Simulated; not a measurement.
AlGaAs2 as one 4-atom ordering (P-4m2) on the zincblende lattice was put through the program (plane waves). The cell was relaxed with r2SCAN and then strained (epitaxial +3.05 % in the xy plane, free normal strain -2.85 %), with the atoms relaxed again with r2SCAN; k points keep the names of the unstrained zone.

The cell given to it:
```
CELL_PARAMETERS angstrom
4.13798 0.00000 0.00000
0.00000 4.13798 0.00000
0.00000 0.00000 5.50100
ATOMIC_POSITIONS crystal
Al 0.00000 0.00000 0.00000
As 0.00000 0.50000 0.24842
Ga 0.50000 0.50000 0.50000
As 0.50000 0.00000 0.75158
```

Output, abridged:
```
scf.n_extra_bands = 5 over 23 filled bands (N_el = 46.0): the run solves 28 bands
Pseudopotential: Al, paw, valence charge 3, recommended cutoff 500 eV
Pseudopotential: As, paw, valence charge 15, recommended cutoff 500 eV
Pseudopotential: Ga, paw, valence charge 13, recommended cutoff 500 eV
Crystal: 4 atoms, lattice volume = 94.193 Å³
Basis set: ecut = 500 eV, 2405 PW (Γ)
Bands: 28, of which v1, the nominal top of the filled ones, is band 23 counted from 1 (22 counted from 0)
Symmetry: 8 space group operations
Space group: P-4m2 (ITA 115)
k-points: 30 of 144 (time reversal used)
preconditioner: auto → Resta (q_TF=auto, 2.421 Å⁻¹)  ε∞=3.2  [insulator: Δε(μ)=1.051 eV  ℏωp=19.5 eV]
Free energy (F): -14061.915230 eV
Fermi energy:    6.714519 eV
--- Forces (eV/Å), atoms counted from 1 ---
  atom   1  Al      0.00000      0.00000      0.00000
  atom   2  As      0.00000      0.00000     0.00000
  atom   3  Ga      0.00000      0.00000      0.00000
  atom   4  As      0.00000      0.00000      0.00000
--- Stress (GPa, compression-positive) ---
       -3.353913       0.000000       0.000000
        0.000000      -3.353913       0.000000
        0.000000       0.000000       0.000437
  P = ⅓ Tr σ = -2.2358 GPa (-22.358 kbar)
--- Band table (eV; the first three rows and the last of 30) ---
  k-point 0: bands = […, 0.7141, 3.9097, 3.9097, 6.4669, 6.4669, 6.7145, 7.8169, 8.2692, 8.7867, 10.8301, …]
  k-point 1: bands = […, 1.4506, 4.1629, 4.1629, 5.1262, 5.8824, 5.8824, 8.1582, 9.1991, 9.7429, 10.2432, …]
  k-point 2: bands = […, 2.6804, 3.5857, 4.7874, 4.7874, 4.9914, 4.9914, 8.6311, 9.1189, 10.4971, 10.5041, …]
  k-point 29: bands = […, 0.1376, 1.1814, 3.2205, 3.3609, 3.5733, 3.5733, 11.8332, 11.8332, 12.0207, 12.7999, …]
```

The file bands.tsv (bands near the Fermi energy, numbered from 0, rounded):
```tsv
# k_distance	band_18	band_19	band_20	band_21	band_22	band_23	band_24	band_25	band_26
# fermi_ev = 6.714519
# [0, 0, 0] at k_distance = 0.000000
# [0, 0.5, 0] at k_distance = 0.759208
# [0.5, 0.5, 0] at k_distance = 1.518417
# [0, 0, 0.5] at k_distance = 2.734535
# [0, 0.5, 0.5] at k_distance = 3.493743
# [0.5, 0.5, 0.5] at k_distance = 4.252952
# levels_relative_to = fermi_ev
0.000	-2.805	-2.805	-0.248	-0.248	0.000	1.102	1.555	2.072	4.116
0.759	-4.738	-2.976	-2.976	-1.491	-1.408	2.789	3.099	5.946	6.003
1.518	-5.864	-2.399	-2.399	-2.386	-2.363	1.819	1.819	1.860	2.890
2.735	-3.129	-1.927	-1.927	-1.723	-1.723	1.917	2.404	3.783	3.790
3.494	-5.889	-1.420	-1.285	-0.947	-0.817	1.164	2.164	4.501	4.801
4.253	-5.533	-3.494	-3.354	-3.141	-3.141	5.119	5.119	5.306	6.085
```
In order the rows are Γ, X, M, Z, R, A.

**Question.** What input produced it? Give the YAML.

**Answer.**
```yaml
crystal:
  # lattice and atoms as above
kpoints:
  mp_grid: { grid: [6, 6, 4] }
  band_path:
    path:
      - [0.0, 0.0, 0.0]
      - [0.0, 0.5, 0.0]
      - [0.5, 0.5, 0.0]
      - [0.0, 0.0, 0.5]
      - [0.0, 0.5, 0.5]
      - [0.5, 0.5, 0.5]
    npoints: 1
hamiltonian:
  xc: r2scan
scf:
  occupations: { method: fixed }
  n_extra_bands: 5
output:
  forces: true
  stress: true
  eigenvalues: true
```
The cutoff of 500 eV is the one that these potentials recommend for a meta-GGA. A single point prints forces and stress when the output block asks for them. The lines shown narrow the functional down without fixing it; this is the one that was run. Not every key shows in the log; this is the file that was used.

No spin polarisation and no zero-point or thermal motion; the cell was built from a prototype and may be hypothetical.

Spin-orbit coupling is left out.

Cost: the r2SCAN single point behind this (4 atoms in its input) took 7.2 s (wall time) on 4 threads (processor not recorded). The program was a development build.
